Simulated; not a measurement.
An input:

```yaml
crystal:
  lattice:
    - [-1.384012991, 1.681167087, 1.2336292404]
    - [1.681167087, -1.384012991, 1.2336292404]
    - [2.8668294151, 2.8668294151, -0.6893909693]
  atoms:
    - { symbol: Ni, position: [0.0416460737, 0.9583539263, 1.0], spin: 0.697 }
    - { symbol: Ni, position: [0.7083539263, 0.2916460737, 0.5], spin: 0.697 }
hamiltonian:
  xc: revpbe
  pseudopotentials:
    kind: paw
    paw:
      Ni: "pseudopotentials/Ni.paw"
basis:
  ecutwfc: 420
  fft_grid_basis: typed
kpoints:
  mp_grid: { grid: [24, 24, 13], shift: [0, 0, 0] }
magnetization:
  spin_polarized: true
scf:
  occupations: { method: fermi_dirac, width: 0.05 }
```

Terminal output

```
Engine: dft, x86_64-unknown-linux-gnu
Pseudopotentials: kind: paw
Pseudopotential: Ni, paw, valence charge 18, recommended cutoff 420 eV (normal) 
Functional definition: revPBE
  parameter kappa = 1.245
  parameter beta = 0.06672455060314922
  exchange = pbe_x(kappa = kappa, mu = beta*pi^2/3)
  correlation = pbe_c(beta = beta)
Crystal: 2 atoms, lattice volume = 22.309 Å³
Basis set: ecut = 420 eV, 427 PW (Γ)
Bands: 23, of which v1, the nominal top of the filled ones, is band 18 counted from 1 (17 counted from 0)
Symmetry: 4 space group operations
Space group: C2/c (ITA 15), of the structure as read, at distance tolerance 2.8e-5 Å
Magnetic group: BNS 15.85 (UNI 92), of the structure as read, at distance tolerance 2.8e-5 Å
k-points: 1957 of 7488
Non-local potential: Ni, projectors of the file, l = 0: 3, l = 1: 2, l = 2: 3, l = 3: 1
PAW form: soft (Blöchl's): semilocal exchange-correlation on the pseudo side does not see the compensation charge
PAW frozen core: Ni, regenerated for the run's functional, and the local potential with it (the file was generated under x = pbe(κ = 0.804, μ = 0.2195149727645171), c = pbe(β = 0.06672455060314922))
PAW one-centre angular grid: Ni, 590 points (default); XC on 64 Gauss nodes
Initial density: superposition of atomic densities (chi_scale 0.1, normalization cell)
Starting moments: Σ|m| = 1.394 μB on 2 of 2 sites
Initial wavefunctions: pseudopotential atomic-orbital guess
Functional: x = revpbe(κ = 1.245, μ = 0.2195149727645171), c = pbe(β = 0.06672455060314922)
iter 1 solved again at ethr=2.09e-3 eV; its pass at ethr=3.10e-3 eV (dr2=7.53e-1 eV) is discarded
SCF iter   1: F=—  HF=-11685.001267 eV  |F-HF|=—  |Δ(HF+E_count)|=         —  Δρ=8.32e-2 (↑1.74e-2 ↓8.32e-2)  dr2=7.52e-1  dr2_m=4.78e-1  M=1.756 μB ∫|m|=1.851 μB  β_m=0.30  ethr=2.09e-3  ⟨swp⟩=1.0  Hψ=456651  notcnv=0
Mixer restart at iter 1: flushing history
SCF iter   2: F=—  HF=-11684.984409 eV  |F-HF|=—  |Δ(HF+E_count)|=   1.69e-2  Δρ=3.47e-2 (↑3.47e-2 ↓2.00e-2)  dr2=2.99e-2  dr2_m=1.39e-1  M=1.625 μB ∫|m|=1.746 μB  β_m=0.35  ethr=2.09e-3  ⟨swp⟩=2.2  Hψ=138770  notcnv=0
SCF iter   3: F=—  HF=-11685.637180 eV  |F-HF|=—  |Δ(HF+E_count)|=   6.53e-1  Δρ=2.05e-2 (↑2.05e-2 ↓4.46e-3)  dr2=3.51e-2  dr2_m=2.39e-2  M=1.528 μB ∫|m|=1.672 μB  β_m=0.53  ethr=8.31e-5  ⟨swp⟩=2.5  Hψ=188640  notcnv=0  defer=53
SCF iter   4: F=—  HF=-11686.357129 eV  |F-HF|=—  |Δ(HF+E_count)|=   7.20e-1  Δρ=2.00e-2 (↑1.01e-2 ↓2.00e-2)  dr2=1.14e-1  dr2_m=7.26e-3  M=1.373 μB ∫|m|=1.554 μB  β_m=0.55  ethr=8.31e-5  ⟨swp⟩=2.7  Hψ=172414  notcnv=0  defer=128
SCF iter   5: F=—  HF=-11686.519985 eV  |F-HF|=—  |Δ(HF+E_count)|=   1.63e-1  Δρ=3.13e-3 (↑1.07e-3 ↓3.13e-3)  dr2=4.11e-4  dr2_m=8.51e-4  M=1.347 μB ∫|m|=1.533 μB  β_m=0.73  ethr=8.31e-5  ⟨swp⟩=2.6  Hψ=182603  notcnv=0  defer=514
SCF iter   6: F=—  HF=-11686.553255 eV  |F-HF|=—  |Δ(HF+E_count)|=   3.33e-2  Δρ=8.27e-4 (↑8.27e-4 ↓2.97e-4)  dr2=1.43e-4  dr2_m=3.47e-5  M=1.320 μB ∫|m|=1.514 μB  β_m=0.86  ethr=1.14e-6  ⟨swp⟩=2.0  Hψ=186373  notcnv=0  defer=608
SCF iter   7: F=—  HF=-11686.554013 eV  |F-HF|=—  |Δ(HF+E_count)|=   7.58e-4  Δρ=6.00e-4 (↑6.00e-4 ↓5.68e-4)  dr2=1.83e-4  dr2_m=1.39e-7  M=1.315 μB ∫|m|=1.512 μB  β_m=0.81  ethr=3.97e-7  ⟨swp⟩=2.0  Hψ=163537  notcnv=0  defer=757
SCF iter   8: F=—  HF=-11686.554060 eV  |F-HF|=—  |Δ(HF+E_count)|=   4.70e-5  Δρ=1.84e-4 (↑1.84e-4 ↓1.15e-4)  dr2=1.17e-5  dr2_m=2.60e-7  M=1.316 μB ∫|m|=1.512 μB  β_m=0.91  ethr=3.97e-7  ⟨swp⟩=2.0  Hψ=121737  notcnv=0  defer=751
SCF iter   9: F=—  HF=-11686.554074 eV  |F-HF|=—  |Δ(HF+E_count)|=   1.44e-5  Δρ=8.26e-5 (↑8.26e-5 ↓7.72e-5)  dr2=3.37e-6  dr2_m=5.76e-9  M=1.316 μB ∫|m|=1.512 μB  β_m=0.95  ethr=3.26e-8  ⟨swp⟩=2.0  Hψ=122034  notcnv=0  defer=748
SCF iter  10: F=—  HF=-11686.554075 eV  |F-HF|=—  |Δ(HF+E_count)|=   1.19e-6  Δρ=1.15e-5 (↑1.15e-5 ↓6.16e-6)  dr2=4.01e-8  dr2_m=1.83e-9  M=1.316 μB ∫|m|=1.512 μB  β_m=0.98  ethr=9.36e-9  ⟨swp⟩=2.0  Hψ=124584  notcnv=0  defer=734
SCF iter  11: F=-11686.554075 eV  HF=-11686.554075 eV  |F-HF|=3.82e-11  |Δ(HF+E_count)|=   3.17e-8  Δρ=1.15e-6 (↑6.74e-7 ↓1.15e-6)  dr2=7.51e-11  dr2_m=1.04e-10  M=1.316 μB ∫|m|=1.512 μB  ethr=1.11e-10  ⟨swp⟩=1.5  Hψ=259071  notcnv=0
SCF 1 converged in 11 iterations: F = -11686.554075 eV  dr2 = 7.51e-11
SCF converged after 11 iterations
Magnetization: 1.3159 μB (18.6580 up, 17.3420 down)
Absolute magnetization: 1.5132 μB (∫|ρ↑−ρ↓|, with the PAW one-centre terms)
Spin contamination: 0.0159 ħ² per cell (⟨S²⟩ above its minimum at these occupations)
Per-site moments (μB) at R_I (Å): [(0.6997661201039661, 1.0323759917874034), (0.6997661201039655, 1.0323759917874034)]
Free energy (F): -11686.554075 eV
Harris-Foulkes:  -11686.554075 eV  (|F-HF|=3.82e-11)
Internal energy: -11686.518303 eV  (E = F + TS)
E sigma→0 (E₀):  -11686.536189 eV
Entropy (-TS):   -0.035772 eV (-17.886 meV/atom)
Fermi energy:    17.758824 eV
--- Per-component energies (eV) ---
  E_band       = -583.773412
  E_kinetic    = 562.919098
  E_local      = -6958.008184  (includes V_loc(G=0)·N_el)
  E_nonlocal   = 1271.789944
  E_hartree    = 2904.177205
  E_xc         = -169.074032
  E_vxc        = -217.801906  (∫ρ·V_xc dr)
  E_paw        = -3267.518192  (= ΣΔE_a)
  E_vpaw       = -1051.028246  (= ΣTr[D̂ρ^β])
  E_aug_tail   = 0.001034  (compensation charges beyond the density's cutoff)
  E_ewald      = -6030.742213
  E_core_change = -0.062964  (= ΣΔE_core)
  E_smearing   = -0.035772  (= −TS)
  E_closure    = 0.000000  (closes the sum)
  Σ components = -11686.554075   (vs F -11686.554075, Δ=0.00e0)
```

Launched by

```sh
dft run input.yaml --threads 2 --pin off --max-ram 5120MiB --backend cpu --events-out ev --progress --plain --runs-dir out
```

On 2 threads of Intel(R) Xeon(R) Platinum 8488C (Sapphire Rapids) (shared host) this took about 76 s of wall time and 140 s of CPU time.
